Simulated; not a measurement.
## SrInH3: start and end of a relaxation

Recipe of this trial structure of SrInH3: random cell by space group and Wyckoff sites (P6/mmm, No. 191). Its size is a rough estimate.

start.xyz

```xyz
5
Lattice="4.3337 0.0000 0.0000 -2.1668 3.7531 0.0000 0.0000 0.0000 5.8875" Properties=species:S:1:pos:R:3 pbc="T T T"
Sr    0.0000    0.0000    0.0000
In    0.0000    0.0000    2.9437
H     2.1668    0.0000    2.9437
H    -1.0834    1.8765    2.9437
H     1.0834    1.8765    2.9437
```

These are results of DFT PBE, scalar-relativistic, plane waves, PAW, not measurements. Cutoff 420 eV, Gaussian smearing, Γ-centred meshes. Cell and atoms relax first on a coarse mesh and then on a finer one. In between, the cell is made exact in the group found at 0.06 Å. In metals the finer mesh still leaves noise of several meV/atom or more. The steps can't lower the symmetry of their start. No spin polarisation.

end.xyz

```xyz
5
Lattice="4.0807 0.0000 0.0000 -2.0403 3.5340 0.0000 0.0000 0.0000 7.0217" Properties=species:S:1:pos:R:3 pbc="T T T"
Sr    0.0000    0.0000    0.0000
In    0.0000    0.0000    3.5108
H     2.0403    0.0000    3.5108
H    -1.0202    1.7670    3.5108
H     1.0202    1.7670    3.5108
```

The symmetry stays P6/mmm (No. 191). The volume per atom grows by 5.7 %, from 19.2 to 20.3 Å³. The shortest distance goes from 2.17 Å (In–H and H–H) to 2.04 Å (In–H and H–H). The ratio c/a of the conventional cell changes by a factor of 1.27. The energy falls by about 0.13 eV/atom (the start's value is from the coarse mesh).

| Quantity | Value |
| --- | --- |
| Volume per atom | 20.25 Å³ |
| Density | 3.37 g/cm³ |
| Formation energy | +0.64 eV/atom |
| Gap on the 12×12×6 mesh of the 5-atom cell | 0 eV (a metal) |

Formation energies are uncorrected and refer to the elements' standard structures at the same level (H₂ as a molecule). It can't be a ground state, since the elements alone are lower.

The last run used Gaussian smearing of 0.10 eV. With hydrogen, zero-point motion can shift formation energies by some tens of meV/atom. Symmetry constrained the relaxation, so the result can be a saddle point. In all, the 3 runs took 43 s on 1 thread of Arm Neoverse V2, with other jobs on the host. Another cell of SrInH3 relaxed alike, in P4mm, lies 0.62 eV/atom lower, so this cell isn't the stable form at this level.
